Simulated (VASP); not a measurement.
# Ni2Ge (P6/mmm) in VASP: relaxation of cell and atoms with PBE

Aim: the relaxation of cell and atoms of Ni2Ge with PBE.

Everything below comes from runs of VASP 6.6.1. Logs are shortened: lines on timing, memory, paths and dates and some standing lists are left out, and cuts for length are marked.

## 1. The crystal as given

Symmetry: P6/mmm, No. 191, hexagonal system. The conventional cell has a = 4.059 Å, b = 4.059 Å, c = 3.170 Å, α = 90.00°, β = 90.00°, γ = 120.00°. Around Ni (site symmetry -6m2) lie 3 Ni at 2.34 Å. Ge (site symmetry 6/mmm) has 12 Ni at 2.83 Å and 2 Ge at 3.17 Å as nearest neighbours.

The cell was built by a generator and needn't be a form met in nature.

## 2. Relaxation of cell and atoms, PBE, collinear spin, ferromagnetic start

Contents of INCAR:

```
ALGO = Fast ; EDIFF = 1E-4
EDIFFG = -0.08 ; ENCUT = 520
GGA = PE ; IBRION = 2
ISIF = 3 ; ISMEAR = 0
ISPIN = 2 ; LASPH = T
LCHARG = F ; LMAXMIX = 4
LORBIT = 11 ; LREAL = F
LWAVE = F ; MAGMOM = 1 1 0
NELM = 60 ; NSW = 24
PREC = Normal ; SIGMA = 0.15
```

Contents of KPOINTS:

```
k-points
0
Gamma
  6 6 7
```

Contents of POSCAR:

```
Ni2Ge
1.0
    4.0594154100      0.0000000000      0.0000000000
   -2.0297077100      3.5155568700      0.0000000000
    0.0000000000      0.0000000000      3.1699008700
Ni Ge
2 1
Direct
    0.3333333300      0.6666666700      0.0000000000
    0.6666666700      0.3333333300      0.0000000000
    0.0000000000      0.0000000000      0.5000000000
```

Potentials or basis: VASP PAW PBE potentials, release 64 (Ni, Ge_d).

Run with:

```sh
$ cat potpaw_PBE.64/Ni/POTCAR potpaw_PBE.64/Ge_d/POTCAR > POTCAR
$ mpirun -np 1 vasp_std > vasp.out
```

OUTCAR:

```text
EDIFF = 1E-4
   EDIFFG = -0.08
   ENCUT = 520
   GGA = PE
   IBRION = 2
   ISIF = 3
   ISMEAR = 0
   ISPIN = 2
   LASPH = T
   LORBIT = 11
   LREAL = F
   NELM = 60
   NSW = 24
   PREC = Normal

 ion  position               nearest neighbor table
   1  0.333  0.667  0.000-   2 2.34   2 2.34   2 2.34   3 2.83   3 2.83   3 2.83   3 2.83   3 2.83
                             3 2.83
   2  0.667  0.333  0.000-   1 2.34   1 2.34   1 2.34   3 2.83   3 2.83   3 2.83   3 2.83   3 2.83
                             3 2.83
   3  0.000  0.000  0.500-   1 2.83   2 2.83   1 2.83   2 2.83   2 2.83   2 2.83   1 2.83   1 2.83
                             2 2.83   2 2.83   1 2.83   1 2.83

  LATTYP: Found a hexagonal cell.
 ALAT       =     4.0594154100
 C/A-ratio  =     0.7808761976

  Lattice vectors:

 A1 = (   4.0594154100,   0.0000000000,   0.0000000000)
 A2 = (  -2.0297077100,   3.5155568700,   0.0000000000)
 A3 = (   0.0000000000,   0.0000000000,   3.1699008700)

Analysis of symmetry for initial positions (statically):
=====================================================================
 Subroutine PRICEL returns:
 Original cell was already a primitive cell.

 Routine SETGRP: Setting up the symmetry group for a
 hexagonal supercell.

 Subroutine GETGRP returns: Found 24 space group operations
 (whereof 24 operations were pure point group operations)
 out of a pool of 24 trial point group operations.

The static configuration has the point symmetry D_6h.

Analysis of symmetry for dynamics (positions and initial velocities):
=====================================================================
 Subroutine PRICEL returns:
 Original cell was already a primitive cell.

 Routine SETGRP: Setting up the symmetry group for a
 hexagonal supercell.

 Subroutine GETGRP returns: Found 24 space group operations
 (whereof 24 operations were pure point group operations)
 out of a pool of 24 trial point group operations.

The dynamic configuration has the point symmetry D_6h.

Analysis of structural, dynamic, and magnetic symmetry:
=====================================================================
 Subroutine PRICEL returns:
 Original cell was already a primitive cell.

 Routine SETGRP: Setting up the symmetry group for a
 hexagonal supercell.

 Subroutine GETGRP returns: Found 24 space group operations
 (whereof 24 operations were pure point group operations)
 out of a pool of 24 trial point group operations.

The overall configuration has the point symmetry D_6h.

 Subroutine INISYM returns: Found 24 space group operations
 (whereof 24 operations are pure point group operations),
 and found     1 'primitive' translations

----------------------------------------------------------------------------------------

                                     Primitive cell

  volume of cell :      45.2380

  direct lattice vectors                    reciprocal lattice vectors
     4.059415410  0.000000000  0.000000000     0.246340889  0.142224979  0.000000000
    -2.029707710  3.515556870  0.000000000     0.000000000  0.284449957  0.000000000
     0.000000000  0.000000000  3.169900870     0.000000000  0.000000000  0.315467278

  length of vectors
     4.059415410  4.059415413  3.169900870     0.284449957  0.284449957  0.315467278

  position of ions in fractional coordinates (direct lattice)
     0.333333330  0.666666670  0.000000000
     0.666666670  0.333333330  0.000000000
     0.000000000  0.000000000  0.500000000

  ion indices of the primitive-cell ions
   primitive index   ion index
                 1           1
                 2           2
                 3           3

----------------------------------------------------------------------------------------

 KPOINTS: k-points

Automatic generation of k-mesh.
 Grid dimensions read from file:
 generate k-points for:    6    6    7

 Generating k-lattice:

  Cartesian coordinates                     Fractional coordinates (reciprocal lattice)
     0.041056815  0.023704163  0.000000000     0.166666667  0.000000000  0.000000000
     0.000000000  0.047408326  0.000000000     0.000000000  0.166666667  0.000000000
     0.000000000  0.000000000  0.045066754     0.000000000  0.000000000  0.142857143

  Length of vectors
     0.047408326  0.047408326  0.045066754

  Shift w.r.t. Gamma in fractional coordinates (k-lattice)
     0.000000000  0.000000000  0.000000000

 Subroutine IBZKPT returns following result:
 ===========================================

 Found     28 irreducible k-points:

 Following reciprocal coordinates:
            Coordinates               Weight
  0.000000  0.000000  0.000000      1.000000
  0.166667 -0.000000  0.000000      6.000000
  0.333333 -0.000000  0.000000      6.000000
  0.500000  0.000000  0.000000      3.000000
  0.166667  0.166667  0.000000      6.000000
  0.333333  0.166667  0.000000     12.000000
[... 16 lines left out ...]
  0.166667 -0.000000  0.428571     12.000000
  0.333333 -0.000000  0.428571     12.000000
 [... further k-points ...]
   k-points           NKPTS =     28   k-points in BZ     NKDIM =     28   number of bands    NBANDS=     22
   number of dos      NEDOS =    301   number of ions     NIONS =      3
   total plane-waves  NPLWV =  10368
   dimension x,y,z NGX =    24 NGY =   24 NGZ =   18
   dimension x,y,z NGXF=    48 NGYF=   48 NGZF=   36
   ions per type =               2   1
   NGX,Y,Z   is equivalent  to a cutoff of   9.83,  9.83,  9.44 a.u.
   NGXF,Y,Z  is equivalent  to a cutoff of  19.66, 19.66, 18.88 a.u.
 SYSTEM =  unknown system
   PREC   = normal    normal or accurate (medium, high low for compatibility)
   ISTART =      0    job   : 0-new  1-cont  2-samecut
   ICHARG =      2    charge: 1-file 2-atom 10-const
   ISPIN  =      2    spin polarized calculation?
   LNONCOLLINEAR =      F non collinear calculations
   LSORBIT =      F    spin-orbit coupling
   LASPH  =      T    aspherical Exc in radial PAW
   ENCUT  =  520.0 eV  38.22 Ry    6.18 a.u.   7.55  7.55  5.89*2*pi/ulx,y,z
   NELM   =     60;   NELMIN=  2; NELMDL= -5     # of ELM steps
   EDIFF  = 0.1E-03   stopping-criterion for ELM
   LREAL  =      F    real-space projection
   EDIFFG = -.8E-01   stopping-criterion for IOM
   NSW    =     24    number of steps for IOM
   IBRION =      2    ionic relax: 0-MD 1-quasi-New 2-CG
   NFREE  =      1    steps in history (QN), initial steepest desc. (CG)
   ISIF   =      3    stress and relaxation
   ISYM   =      2    0-nonsym 1-usesym 2-fastsym
   POTIM  = 0.5000    time-step for ionic-motion
   TEBEG  =    0.0;   TEEND  =   0.0 temperature during run
   PSTRESS=    0.0 pullay stress
   NELECT =      34.0000    total number of electrons
   NUPDOWN=      -1.0000    fix difference up-down
   EMIN   =  10.00;   EMAX   =-10.00  energy-range for DOS
   EFERMI =   0.00;   METHOD = LEGACY
   ISMEAR =     0;   SIGMA  =   0.15  broadening in eV -4-tet -1-fermi 0-gaus
   EFERMI_NEDOS =   21; number of points for ismear=-14 and -15
   IALGO  =     68    algorithm
   IMIX   =      4    mixing-type and parameters
     AMIX     =   0.40;   BMIX     =  1.00
     AMIX_MAG =   1.60;   BMIX_MAG =  1.00
  volume/ion in A,a.u.               =      15.08       101.76
  Fermi-wavevector in a.u.,A,eV,Ry     =   1.488447  2.812757 30.143359  2.215474
  Thomas-Fermi vector in A             =   2.601481
   LORBIT       =     11    0 simple, 1 ext, 2 COOP (PROOUT), +10 PAW based schemes
   GGA     = PE    functional components
   LHFCALC =     F    Hartree Fock is set to
   AEXX    =    0.0000 exact exchange contribution
   IVDW    =     0    specifies the selected vdW correction
   LEPSILON=     F    determine dielectric tensor
   LRPA    =     F    only Hartree local field effects (RPA)
 conjugate gradient relaxation of ions
 spin polarized calculation
 RMM-DIIS sequential band-by-band and
 Gauss-broadening in eV      SIGMA  =   0.15
  energy-cutoff  :      520.00
  volume of cell :       45.24
 maximum number of plane-waves:      1231
   NGX = 15   NGY = 15   NGZ = 11

--------------------------------------- Ionic step        1  -------------------------------------------

 number of electron      34.0000136 magnetization       0.7920687

 Free energy of the ion-electron system (eV)
  ---------------------------------------------------
  ext. energy  EPLUGINS =         0.00000000
  ---------------------------------------------------
  free energy    TOTEN  =       -14.65177622 eV

  energy without entropy =      -14.61453624  energy(sigma->0) =      -14.63315623

------------------------ aborting loop because EDIFF is reached ----------------------------------------

  FORCE on cell =-STRESS in cart. coord.  units (eV):
  Direction    XX          YY          ZZ          XY          YZ          ZX
  --------------------------------------------------------------------------------------
  -------------------------------------------------------------------------------------
  Total       -2.7909573     -2.7909573     -4.3635779      0.0000000     -0.0000000      0.0000000
  in kB      -98.8463127    -98.8463127   -154.5432385      0.0000001     -0.0000000      0.0000000
  external PRESSURE =    -117.4119546 kB  Pullay stress =       0.0000000 kB
[... 209 lines left out ...]
  energy  without entropy=      -15.1234908984  energy(sigma->0) =      -15.14977181

--------------------------------------- Ionic step        7  -------------------------------------------

 number of electron      34.0000041 magnetization      -0.0321245

 Free energy of the ion-electron system (eV)
  ---------------------------------------------------
  ext. energy  EPLUGINS =         0.00000000
  ---------------------------------------------------
  free energy    TOTEN  =       -15.20432423 eV

  energy without entropy =      -15.15401819  energy(sigma->0) =      -15.17917121

 E-fermi :   9.3291     XC(G=0): -12.8372

 val. band max:        9.3181484597   @ k =   0.3333   0.1667   0.2857
 cond. band min:       9.3310871239   @ k =   0.1667   0.1667   0.0000
 fundamental gap:      0.0129386642
 Fermi energy:         9.3290625086

 spin component 1

 k-point     1 :       0.0000    0.0000    0.0000
  band No.  band energies     occupation
      1     -15.8273      1.00000
      2     -15.5997      1.00000
      3     -15.5997      1.00000
      4     -15.5946      1.00000
      5     -15.5946      1.00000
      6      -3.3209      1.00000
[... 589 lines left out ...]
     21      14.0107      0.00000
     22      15.2088      0.00000

 [... further k-points ...]

 spin component 2

 k-point     1 :       0.0000    0.0000    0.0000
  band No.  band energies     occupation
      1     -15.8278      1.00000
      2     -15.6001      1.00000
      3     -15.6001      1.00000
      4     -15.5949      1.00000
      5     -15.5949      1.00000
      6      -3.3225      1.00000
[... 621 lines left out ...]
  FREE ENERGIE OF THE ION-ELECTRON SYSTEM (eV)
  ---------------------------------------------------
  free  energy   TOTEN  =       -15.2043242302 eV

  energy  without entropy=      -15.1540181852  energy(sigma->0) =      -15.17917121

 reached required accuracy - stopping structural energy minimisation

 total charge

# of ion       s       p       d       tot
------------------------------------------
    1        0.441   0.433   8.457   9.331
    2        0.441   0.433   8.457   9.331
    3        1.098   1.120  10.092  12.310
--------------------------------------------------
tot          1.981   1.986  27.006  30.973

 magnetization (x)

# of ion       s       p       d       tot
------------------------------------------
    1        0.000  -0.000  -0.017  -0.017
    2        0.000  -0.000  -0.017  -0.017
    3       -0.001  -0.001   0.000  -0.001
--------------------------------------------------
tot         -0.000  -0.001  -0.034  -0.036
```

Wall time 2.1 min (1 thread of Intel Xeon Platinum 8259CL at 2.50GHz (Skylake/Cascade Lake), shared host); peak memory 0.17 GiB.

What came out:

```
Free energy                                           : -15.2043 eV
Relaxed volume                                        : 12.45 Å³/atom
Relaxed cell                                          : a = 4.052 Å, b = 4.052 Å, c = 2.626 Å, α = 90.00°, β = 90.00°, γ = 120.00°
Space group after relaxing (to 0.05 Å)                : P6/mmm (No. 191)
Energy gained by relaxing                             : 184.2 meV/atom
Ionic steps                                           : 7
Pressure after relaxing                               : -0.1 GPa
Band gap on the k mesh                                : none (metal or under the smearing width)
Net moment                                            : -0.03 μB per cell
Valence electrons inside the program's atomic spheres : Ni 9.33; Ge 12.31
```

Step by step:
```
step  energy change (eV)  largest force (eV/Å)  pressure (GPa)  volume (Å³)
   1              0.0000                0.0000          -11.74        45.24
   2             -0.3099                0.0000            2.11        38.37
   3             -0.3106                0.0000            1.88        38.48
   4             -0.4612                0.0000            4.14        37.22
   5             -0.5207                0.0000            6.30        36.01
   6             -0.5243                0.0000           -4.65        38.70
   7             -0.5525                0.0000           -0.06        37.34
```

Final structure:
```
Ni Ge
1.0
     4.05204    0.00000    0.00000
    -2.02602    3.50917    0.00000
     0.00000    0.00000    2.62582
Ni Ge
2 1
Direct
  0.33333 0.66667 0.00000
  0.66667 0.33333 0.00000
  0.00000 0.00000 0.50000
```

Caveat: the volume moved by over 15 % at a fixed basis, so the end points are rough; the relaxation stopped at a loose force limit of 0.08 eV/Å, so its end isn't a converged minimum.
